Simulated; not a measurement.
TiCr2: phonons across the zone

These are results of an electronic-structure code, DFT PBE, scalar-relativistic, plane waves, PAW, not measurements. Settings: 420 eV plane-wave cutoff, Γ-centred 8×8×8 mesh, Gaussian smearing of 0.10 eV. No spin polarisation. Phonons by linear response, acoustic sum rule imposed.

Equilibrium structure at this level:
```yaml
crystal:
  lattice:
    - [0.00000, 3.42984, 3.42984]
    - [3.42984, 0.00000, 3.42984]
    - [3.42984, 3.42984, 0.00000]
  atoms:
    - { symbol: Ti, position: [0.75000, 0.75000, 0.75000] }
    - { symbol: Ti, position: [0.50000, 0.50000, 0.50000] }
    - { symbol: Cr, position: [0.12500, 0.12500, 0.62500] }
    - { symbol: Cr, position: [0.62500, 0.12500, 0.12500] }
    - { symbol: Cr, position: [0.12500, 0.62500, 0.12500] }
    - { symbol: Cr, position: [0.12500, 0.12500, 0.12500] }
```

The cell was found from a proposed guess, not taken from experiment. In a metal, frequencies and elastic constants depend on the k mesh and the smearing, soft modes and shear constants most. The q mesh is coarse, so values between its points are rough.

Force constants from linear response on a 2×2×2 q mesh.

(1) Is the structure dynamically stable on this mesh?

(2) Give the frequencies (cm⁻¹; i marks imaginary ones) at the irreducible q points, in fractions of the reciprocal vectors.

Answers

(1) Yes, on this mesh: no mode is imaginary.

(2)
| q | star | frequencies |
| --- | --- | --- |
| 0.000 0.000 0.000 | 1 | 0 0 0 226 226 226 244 244 244 263 263 274 274 274 313 313 313 406 |
| 0.000 0.000 -0.500 | 4 | 147 147 153 153 237 237 237 238 239 250 250 250 259 278 278 300 300 374 |
| 0.000 -0.500 -0.500 | 3 | 171 171 183 183 206 206 211 211 232 232 232 232 264 264 296 296 324 324 |

Time and hardware: the PBE phonon run behind this took 6.1 min on 3 threads of Arm Neoverse V2, with a peak memory of 2.8 GiB. The command was `dft run input.yaml --threads 3 --pin off --max-ram 7680MiB --backend cpu --events-out ev --progress --plain --runs-dir out`. The host was shared, and the program was a development build.
